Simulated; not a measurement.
Level of theory: DFT PBE, scalar-relativistic, plane waves, PAW. Cutoff 420 eV, Γ-centred 10×10×10 mesh (6-atom cell), Gaussian smearing of 0.02 eV, no spin polarisation.

Formation energies are uncorrected and count from the elements' standard states at the same level.

Question: Give a relaxed trial structure of an orthorhombic semiconductor that holds Te and 2 more elements, with a gap near 1.7 eV, a formation energy near −0.54 eV/atom and about 20 Å³ per atom, in a cell of 6 atoms.

Answer: Be₃Te₂S, space group Imm2 (No. 44). Be on a site of symmetry m has 1 S at 2.11 Å and 3 Te at 2.42–2.46 Å; around Be on a site of symmetry mm2 lie 2 S at 2.22 Å and 2 Te at 2.45 Å; Te is surrounded by 4 Be at 2.42–2.46 Å; S has 4 Be at 2.11–2.22 Å.

```
Be Te S
1.0
    -1.91447    5.73553    2.69288
     1.91447   -5.73553    2.69288
     1.91447    5.73553   -2.69288
Be Te S
3 2 1
Direct
  0.62226 0.77197 0.85030
  0.92167 0.77197 0.14970
  0.20839 0.70839 0.50000
  0.66297 0.99891 0.66406
  0.33485 0.99891 0.33594
  0.99986 0.99986 0.00000
```

| Property | Result |
| --- | --- |
| Volume per atom | 19.71 Å³ |
| Density | 4.41 g/cm³ |
| Energy over the elements | −0.536 eV/atom |
| Gap on the 10×10×10 mesh of the 6-atom cell | 1.72 eV |

The structure comes from a proposed guess, relaxed at this level; another structure or a mixture of phases may lie lower. Other answers may fit too; this one was computed.

These runs have no spin–orbit coupling, which can matter for Te. Kohn–Sham gaps at this level usually fall short of measured ones. The missing spin–orbit coupling can work the other way here. The reference forms of S and Te are held partly by dispersion forces, which this level lacks. A later test with randomly moved atoms came back to the same energy, though modes that don't fit the test's cell weren't probed.

Timing: of two of the runs behind this (PBE cell relaxation; inputs of 6 atoms), the shorter took 29 s of wall time and the longer 4.1 min, on one thread of AMD EPYC 7R43 (Zen 3). Launch command: `dft run input.yaml --threads 1 --pin off --max-ram 2560MiB --backend cpu --events-out ev --progress --plain --runs-dir out`. The hosts were shared, and the program was a development build.
